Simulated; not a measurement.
## Gradients around a point defect in CdS with iodine replacing S

Defect: iodine replacing S, cell charge +1, 32 atoms; a supercell of CdS (wurtzite type, P6_3mc) built from a Materials Project structure (computed, not necessarily an observed phase), with the ions relaxed around the defect (PBE).

Space group P3m1 (No. 156); a = 8.3377, c = 13.5592 Å, γ = 120.00°.

| site | Wyckoff | site symmetry | x | y | z |
| --- | --- | --- | --- | --- | --- |
| Cd1 | 1a | 3m. | 0.0000 | 0.0000 | 0.2095 |
| Cd2 | 1a | 3m. | 0.0000 | 0.0000 | 0.7531 |
| Cd3 | 3d | .m. | 0.0010 | 0.5005 | 0.2481 |
| Cd4 | 3d | .m. | 0.0036 | 0.5018 | 0.7541 |
| Cd9 | 3d | .m. | 0.8313 | 0.1687 | 0.9959 |
| Cd10 | 3d | .m. | 0.8146 | 0.1854 | 0.5112 |
| Cd15 | 1b | 3m. | 0.3333 | 0.6667 | 0.0029 |
| Cd16 | 1b | 3m. | 0.3333 | 0.6667 | 0.5046 |
| I | 1a | 3m. | 0.0000 | 0.0000 | 0.4306 |
| S18 | 1a | 3m. | 0.0000 | 0.0000 | 0.9407 |
| S19 | 3d | .m. | 0.0035 | 0.5018 | 0.4372 |
| S20 | 3d | .m. | 0.0033 | 0.5016 | 0.9398 |
| S25 | 3d | .m. | 0.8294 | 0.1706 | 0.1847 |
| S26 | 3d | .m. | 0.8326 | 0.1674 | 0.6937 |
| S31 | 1b | 3m. | 0.3333 | 0.6667 | 0.1907 |
| S32 | 1b | 3m. | 0.3333 | 0.6667 | 0.6898 |

One atom of each set is listed.

Method: Kohn–Sham DFT, r2SCAN, plane waves and PAW, scalar-relativistic, 500 eV cutoff, Γ-centred 3×3×2 k-points, Fermi–Dirac smearing 0.01 eV, cell charge +1.

Conventions: |V_zz| ≥ |V_yy| ≥ |V_xx|, η = (V_xx − V_yy)/V_zz, C_Q = eQV_zz/h.

Moments used: Q(127I) = -688.2 mb; Q(33S) = -69.40 mb. A dash for C_Q marks nuclei without such a moment.

The last gradient column comes from a run on the pure host: its own cell of 4 atoms at the same lattice, r2SCAN, 9×9×5 k-points, ions relaxed with PBE. Small differences can come from the two k-meshes.

Problem. What gradients do the nuclei at and around the defect feel?

Solution. The run is not spin-polarised.

| site | atoms alike | distance (Å) | to the next image (Å) | V_zz (10²¹ V/m²) | η | C_Q (MHz) | V_zz (η) in the pure host |
| --- | --- | --- | --- | --- | --- | --- | --- |
| I | 1 | 0.00 | 8.34 | -1.11 | 0.00 | 18.4 | S 0.011 (0.00) |
| Cd10 | 3 | 2.89 | 6.26 | 13.65 | 0.12 | – | 0.29 (0.00) |
| Cd1 | 1 | 3.00 | 8.86 | 18.25 | 0.00 | – | 0.29 (0.00) |
| S25 | 3 | 4.15 | 7.15 | 2.23 | 0.76 | -3.74 | 0.011 (0.00) |
| S19 | 3 | 4.17 | 4.17 | 2.38 | 0.19 | -3.99 | 0.011 (0.00) |
| S26 | 3 | 4.31 | 7.29 | 1.83 | 0.18 | -3.07 | 0.011 (0.00) |
| Cd2 | 1 | 4.37 | 9.19 | -0.54 | 0.00 | – | 0.29 (0.00) |
| Cd3 | 3 | 4.85 | 4.85 | 1.90 | 0.82 | – | 0.29 (0.00) |
| Cd16 | 1 | 4.92 | 4.92 | -2.31 | 0.00 | – | 0.29 (0.00) |
| S31 | 1 | 5.81 | 5.81 | -0.45 | 0.00 | 0.757 | 0.011 (0.00) |
| S32 | 1 | 5.96 | 5.96 | 0.53 | 0.00 | -0.895 | 0.011 (0.00) |
| Cd4 | 3 | 6.05 | 6.05 | -1.51 | 0.79 | – | 0.29 (0.00) |
| Cd15 | 1 | 7.54 | 7.54 | 0.31 | 0.00 | – | 0.29 (0.00) |
| S20 | 3 | 7.85 | 7.85 | -0.24 | 0.46 | 0.396 | 0.011 (0.00) |

The nearest sites are listed, then the nearest (where missing) and the farthest of each element: 14 of 16 sites, with |V_zz| up to 2.15 on the others.

Against the pure host, among the host's own atoms, the gradient tensor moves most on Cd1 at 3.00 Å, by 17.96 along its most changed direction (V_zz from 0.29 to 18.25); on S20, the farthest listed (7.85 Å), it moves by 0.24. On Cd10 the largest value lies along another axis than in the host, so the two V_zz can't be compared directly. On Cd2, Cd16 and Cd4 the defect's part outweighs the host's, and V_zz turns sign along the same axis.

The impurity has 4 Cd at 2.89–3.00 Å.

The defect repeats with the cell of 32 atoms, so it feels its images. S19, Cd3, Cd16, S31, S32, Cd4 and Cd15 and others lie about as near to a second image as to the first, so V_zz and η there (zeros too) aren't those beside a lone defect. The relaxation keeps the site symmetry 3m of the start, so the impurity can move only along its axis; a start off the site could end lower. A uniform background compensates the cell's charge. Without spin–orbit coupling the gradients at and beside I can be off by some per cent, at some sites by more. With these PAW files V_zz is typically within 2 to 3 % of all-electron values, but misses above 10 % occur on I.

Time and hardware: of two timed runs behind this (inputs of 4 to 32 atoms), the shorter took 64 s of wall time and the longer 1.9 min, on 1 to 4 threads of Arm Neoverse N1 or Arm Neoverse V1. Launch command of the longer: `dft run input.yaml --threads 4 --pin off --max-ram 8192MiB --backend cpu --events-out ev --progress --plain --runs-dir out`. The machines were shared with other jobs. The program was a development build.
